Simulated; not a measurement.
Steps from a short run of molecular dynamics on a 2×2×2 supercell (16 atoms) of ZnS (rocksalt), relaxed with r2SCAN; forces from PBEsol in a PAW code, 2×2×2 mesh, Fermi-Dirac smearing of 0.026 eV, constant energy and volume (NVE), started at 300 K. Classical nuclei, no spin polarisation; a few dozen steps show the first response, not equilibrium. The structure comes from a prototype and may be hypothetical.

Cell vectors in Å:
```
0.0000 5.0620 5.0620
5.0620 0.0000 5.0620
5.0620 5.0620 0.0000
```

Task: At 16 fs positions (Å), velocities (Å/fs) and forces (eV/Å) are
```
Zn -0.0257  0.0267  0.0563   -0.0015  0.0017  0.0034    0.1271  0.0214 -0.1860
S   2.5466  2.5407  2.4739    0.0013  0.0000 -0.0041    0.2263 -0.3291 -0.2918
Zn  2.5402  2.5486 -0.0075    0.0005  0.0011 -0.0005   -0.0459 -0.0354 -0.0667
S   5.0387  4.9861  2.5084   -0.0018 -0.0039 -0.0012   -0.1979  0.4871  0.1101
Zn  2.5002  0.0134  2.4870   -0.0018  0.0008 -0.0027    0.0983  0.0133  0.1099
S   5.0449  2.5428  5.0759   -0.0011  0.0005  0.0010   -0.0074 -0.0856  0.0901
Zn  5.0775  2.5052  2.5341    0.0010 -0.0017  0.0002   -0.0255 -0.0646  0.0250
S   7.6140  5.0919  5.0386    0.0007  0.0026 -0.0013   -0.3637  0.3998  0.0967
Zn -0.0144  2.5442  2.5696   -0.0009  0.0007  0.0023   -0.0124 -0.1828 -0.1413
S   2.5335  5.0130  5.0842    0.0005 -0.0030  0.0012    0.2159  0.0177 -0.1227
Zn  2.5327  5.0471  2.5618    0.0000 -0.0008  0.0019   -0.0823  0.0933 -0.0706
S   5.0743  7.6472  5.0338    0.0009  0.0024 -0.0016    0.0710 -0.5557  0.0637
Zn  2.5265  2.5312  4.9961   -0.0002  0.0000 -0.0040    0.0516 -0.0013  0.1348
S   5.0557  4.9491  7.6518    0.0001 -0.0060  0.0034    0.3239  0.5700 -0.1649
Zn  5.1199  5.0632  5.0485    0.0035  0.0001 -0.0007   -0.1416  0.0203  0.1287
S   7.5709  7.6616  7.6342   -0.0018  0.0036  0.0030   -0.2376 -0.3684  0.2849
```
Where are the atoms one step (2 fs) later, and what forces do they feel?

Result:
```
Zn -0.0286  0.0301  0.0629    0.1414  0.0187 -0.2123
S   2.5493  2.5405  2.4656    0.2536 -0.3486 -0.3040
Zn  2.5412  2.5507 -0.0085   -0.0505 -0.0354 -0.0740
S   5.0350  4.9786  2.5060   -0.2165  0.5107  0.1221
Zn  2.4965  0.0151  2.4817    0.1084  0.0133  0.1239
S   5.0427  2.5438  5.0779   -0.0072 -0.0804  0.0985
Zn  5.0794  2.5018  2.5346   -0.0305 -0.0623  0.0280
S   7.6152  5.0972  5.0360   -0.3975  0.4197  0.1038
Zn -0.0162  2.5455  2.5741   -0.0153 -0.2065 -0.1586
S   2.5346  5.0070  5.0865    0.2367  0.0238 -0.1387
Zn  2.5327  5.0455  2.5656   -0.0914  0.0958 -0.0759
S   5.0761  7.6516  5.0305    0.0755 -0.5983  0.0690
Zn  2.5260  2.5312  4.9882    0.0578  0.0009  0.1445
S   5.0562  4.9374  7.6584    0.3531  0.6183 -0.1710
Zn  5.1268  5.0634  5.0471   -0.1585  0.0179  0.1407
S   7.5673  7.6685  7.6404   -0.2590 -0.3876  0.3039
```
The temperature goes from 248.7 to 240.8 K.

Task: At 32 fs the positions in Å are
```
Zn  -0.047   0.054   0.105
S    2.578   2.527   2.398
Zn   2.548   2.565  -0.017
S    5.001   4.945   2.494
Zn   2.473   0.027   2.447
S    5.027   2.548   5.096
Zn   5.092   2.477   2.538
S    7.608   5.149   5.022
Zn  -0.029   2.550   2.603
S    2.552   4.967   5.097
Zn   2.531   5.036   2.590
S    5.091   7.661   5.011
Zn   2.524   2.532   4.935
S    5.073   4.880   7.699
Zn   5.172   5.065   5.040
S    7.533   7.703   7.695
```
What are the forces, and how far does the free energy (smearing included) lie above that of step 0, with the atoms on their sites?

Result: 10.2 meV an atom; forces in eV/Å:
```
Zn   0.221  -0.025  -0.400
S    0.275  -0.439  -0.221
Zn  -0.065  -0.040  -0.116
S   -0.293   0.608   0.144
Zn   0.174  -0.016   0.216
S    0.005  -0.080   0.132
Zn  -0.074  -0.071   0.037
S   -0.488   0.390   0.083
Zn  -0.049  -0.362  -0.289
S    0.348   0.097  -0.196
Zn  -0.165   0.121  -0.097
S    0.061  -0.769   0.156
Zn   0.086   0.045   0.187
S    0.480   0.993  -0.128
Zn  -0.302   0.017   0.205
S   -0.212  -0.470   0.288
```

Cost: the PBEsol dynamics run behind this (16 atoms in its input) took 68 s of wall time on 4 threads of Arm Neoverse V1, with a peak memory of 0.96 GiB. The command was `dft run input.yaml --threads 4 --pin off --max-ram 3686MiB --backend cpu --events-out ev --progress --plain --runs-dir out`. The host was shared, so the time is rough. The program was a development build.
